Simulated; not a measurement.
The calculation used DFT PBE, scalar-relativistic, plane waves, PAW, and for the lanthanide a 4f-in-core norm-conserving potential. Several structures of Nd2CdC2 from a search were relaxed, and the powder pattern of one of them was computed from 10° to 70° in 2θ (λ = 1.5406 Å).

Cu Kα1 powder pattern (kinematic, no thermal factors).
2θ (°) (relative intensity): 17.33 (8), 24.60 (7), 25.08 (11), 27.55 (50), 30.64 (23), 35.06 (35), 35.41 (100), 37.60 (51), 39.36 (26), 45.16 (4), 50.43 (3), 51.47 (13), 52.10 (21), 52.35 (3), 53.73 (2), 56.89 (2), 57.13 (2), 57.85 (2), 58.66 (27), 59.37 (12), 60.17 (21), 63.13 (5), 63.81 (12), 64.35 (2), 66.67 (11)

Question: Which structure gives it?
1.

```cif
data_structure
_symmetry_space_group_name_H-M 'I4/mmm'
_symmetry_Int_Tables_number 139
_cell_length_a 3.8101
_cell_length_b 3.8101
_cell_length_c 13.6071
_cell_angle_alpha 90.000
_cell_angle_beta 90.000
_cell_angle_gamma 90.000
_cell_volume 197.53
loop_
_atom_site_label
_atom_site_type_symbol
_atom_site_symmetry_multiplicity
_atom_site_Wyckoff_symbol
_atom_site_fract_x
_atom_site_fract_y
_atom_site_fract_z
_atom_site_occupancy
Nd1 Nd 4 e 0.00000 0.00000 0.15879 1
Cd1 Cd 2 b 0.50000 0.50000 0.00000 1
C1 C 4 e 0.50000 0.50000 0.16011 1
```

2.

```cif
data_structure
_symmetry_space_group_name_H-M 'P4/mmm'
_symmetry_Int_Tables_number 123
_cell_length_a 4.1632
_cell_length_b 4.1632
_cell_length_c 6.4248
_cell_angle_alpha 90.000
_cell_angle_beta 90.000
_cell_angle_gamma 90.000
_cell_volume 111.36
loop_
_atom_site_label
_atom_site_type_symbol
_atom_site_symmetry_multiplicity
_atom_site_Wyckoff_symbol
_atom_site_fract_x
_atom_site_fract_y
_atom_site_fract_z
_atom_site_occupancy
Nd1 Nd 1 c 0.50000 0.50000 0.00000 1
Nd2 Nd 1 b 0.00000 0.00000 0.50000 1
Cd1 Cd 1 a 0.00000 0.00000 0.00000 1
C1 C 2 h 0.50000 0.50000 0.39897 1
```

3.

```cif
data_structure
_symmetry_space_group_name_H-M 'P4/mbm'
_symmetry_Int_Tables_number 127
_cell_length_a 7.2324
_cell_length_b 7.2324
_cell_length_c 3.5478
_cell_angle_alpha 90.000
_cell_angle_beta 90.000
_cell_angle_gamma 90.000
_cell_volume 185.58
loop_
_atom_site_label
_atom_site_type_symbol
_atom_site_symmetry_multiplicity
_atom_site_Wyckoff_symbol
_atom_site_fract_x
_atom_site_fract_y
_atom_site_fract_z
_atom_site_occupancy
Nd1 Nd 4 h 0.80892 0.30892 0.50000 1
Cd1 Cd 2 a 0.50000 0.50000 0.00000 1
C1 C 4 g 0.43298 0.93298 0.00000 1
```

Answer: 3. Its strongest line, at 2θ = 35.41°, has d = λ/(2 sin θ) = 2.533 Å and is the (2 0 1) reflection of the conventional P4/mbm cell with a = 7.232 Å, c = 3.548 Å. The others have their strongest lines at 30.3° (P4/mmm); 30.6° (I4/mmm). In energy it is the lowest of those shown.

These are computed cells and needn't be stable.

The lanthanide is trivalent by construction, without f bands, f moments or other valences.

Cost: 3 of the runs behind this (PBE cell relaxation; inputs of 5 to 10 atoms) took 4.5 to 11 min of wall time each, on one thread of Arm Neoverse V2. Launch command: `dft run input.yaml --threads 1 --pin off --max-ram 2816MiB --backend cpu --events-out ev --progress --plain --runs-dir out`. The hosts were shared, so the times are rough. The program was a development build.
